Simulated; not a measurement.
Geometry optimisation: input, command and trajectory.

```yaml
crystal:
  lattice:
    - [3.1956790185, 1.8450261416, 2.6463057377]
    - [-3.1956790185, 1.8450261416, 2.6463057377]
    - [0.0, -3.6900522831, 2.6463057377]
  atoms:
    - { symbol: Sb, position: [0.2521, 0.2521, 0.2521] }
    - { symbol: Sb, position: [0.7479, 0.7479, 0.7479] }
    - { symbol: Pt, position: [0.5, 0.2449, 0.7551] }
    - { symbol: Pt, position: [0.7551, 0.5, 0.2449] }
    - { symbol: Pt, position: [0.2449, 0.7551, 0.5] }
basis:
  ecutwfc: 420
kpoints:
  mp_grid: { grid: [6, 6, 6] }
hamiltonian:
  xc: pbe
scf:
  occupations: { method: gaussian, width: 0.1 }
  lower_state_search: "off"
output:
  forces: true
  stress: true
  eigenvalues: true
relax:
  adjacent_minimum: "off"
  f_tol: 0.04
  max_steps: 70
  cell: { stress_tol: 0.4 }
```

```bash
dft run input.yaml --threads 1 --pin off --max-ram 2560MiB --backend cpu --events-out ev --progress --plain --runs-dir out
```

These are results of an electronic-structure code, DFT PBE, scalar-relativistic, plane waves, PAW, not measurements.

Of 6 frames 6 are shown, positions in Å and forces in eV/Å; the SCF threshold varies from step to step. Steps run on the plane waves of an earlier cell, with a Pulay correction in the pressure. The basis is chosen afresh for the last frame, the zero of the energies, and at times for earlier ones too; energy and pressure step there, also at an unchanged geometry.

```xyz
5
Lattice="3.1957 1.8450 2.6463 -3.1957 1.8450 2.6463 0.0000 -3.6901 2.6463" Properties=species:S:1:pos:R:3:forces:R:3 pbc="T T T" step=1 free_energy_over_end_meV_per_atom=318.38 pressure_GPa=32.62
Sb    0.0000    0.0000    2.0014    0.0000    0.0000   -2.4964
Sb    0.0000    0.0000    5.9375    0.0000    0.0000    2.4964
Pt    0.8152   -1.4120    3.9695    0.2032   -0.3519    0.0000
Pt    0.8152    1.4120    3.9695    0.2032    0.3519    0.0000
Pt   -1.6304    0.0000    3.9695   -0.4063    0.0000    0.0000
5
Lattice="3.3520 1.9353 2.7636 -3.3520 1.9353 2.7636 0.0000 -3.8705 2.7636" Properties=species:S:1:pos:R:3:forces:R:3 pbc="T T T" step=2 free_energy_over_end_meV_per_atom=14.49 pressure_GPa=2.01
Sb    0.0000    0.0000    2.0020    0.0000    0.0000   -0.1550
Sb    0.0000    0.0000    6.2887    0.0000    0.0000    0.1550
Pt    0.8531   -1.4776    4.1454   -0.1850    0.3204    0.0000
Pt    0.8531    1.4776    4.1454   -0.1850   -0.3204    0.0000
Pt   -1.7062    0.0000    4.1454    0.3700    0.0000    0.0000
5
Lattice="3.3819 1.9525 2.6914 -3.3819 1.9525 2.6914 0.0000 -3.9051 2.6914" Properties=species:S:1:pos:R:3:forces:R:3 pbc="T T T" step=3 free_energy_over_end_meV_per_atom=2.18 pressure_GPa=0.80
Sb    0.0000    0.0000    1.8249    0.0000    0.0000    0.1103
Sb    0.0000    0.0000    6.2494    0.0000    0.0000   -0.1103
Pt    0.8313   -1.4399    4.0371   -0.0130    0.0226    0.0000
Pt    0.8313    1.4399    4.0371   -0.0130   -0.0226    0.0000
Pt   -1.6626    0.0000    4.0371    0.0261    0.0000    0.0000
5
Lattice="3.3869 1.9554 2.7053 -3.3869 1.9554 2.7053 0.0000 -3.9108 2.7053" Properties=species:S:1:pos:R:3:forces:R:3 pbc="T T T" step=4 free_energy_over_end_meV_per_atom=1.30 pressure_GPa=0.16
Sb    0.0000    0.0000    1.8591    0.0000    0.0000    0.0479
Sb    0.0000    0.0000    6.2569    0.0000    0.0000   -0.0479
Pt    0.8359   -1.4479    4.0580   -0.0171    0.0295    0.0000
Pt    0.8359    1.4479    4.0580   -0.0171   -0.0295    0.0000
Pt   -1.6718    0.0000    4.0580    0.0341    0.0000    0.0000
5
Lattice="3.3918 1.9582 2.7028 -3.3918 1.9582 2.7028 0.0000 -3.9165 2.7028" Properties=species:S:1:pos:R:3:forces:R:3 pbc="T T T" step=5 free_energy_over_end_meV_per_atom=1.17 pressure_GPa=0.01
Sb    0.0000    0.0000    1.8624    0.0000    0.0000    0.0019
Sb    0.0000    0.0000    6.2461    0.0000    0.0000   -0.0019
Pt    0.8368   -1.4493    4.0542    0.0016   -0.0027    0.0000
Pt    0.8368    1.4493    4.0542    0.0016    0.0027    0.0000
Pt   -1.6735    0.0000    4.0542   -0.0031    0.0000    0.0000
5
Lattice="3.3918 1.9582 2.7028 -3.3918 1.9582 2.7028 0.0000 -3.9165 2.7028" Properties=species:S:1:pos:R:3:forces:R:3 pbc="T T T" step=6 free_energy_over_end_meV_per_atom=0.00 pressure_GPa=0.01
Sb    0.0000    0.0000    1.8624    0.0000    0.0000    0.0031
Sb    0.0000    0.0000    6.2461    0.0000    0.0000   -0.0031
Pt    0.8368   -1.4493    4.0542    0.0016   -0.0028    0.0000
Pt    0.8368    1.4493    4.0542    0.0016    0.0028    0.0000
Pt   -1.6735    0.0000    4.0542   -0.0033    0.0000    0.0000
```

The start puts this composition into another compound's structure type, which needn't suit it. At the end the space group is R32 (tolerance 0.05 Å).

The k mesh is coarse. Spin–orbit coupling is left out, which can shift energies with elements as heavy as these.

Time and hardware: the PBE cell relaxation behind this (5 atoms in its input) needed 3.3 min (wall time) on one thread (processor not recorded). The program was a development build.
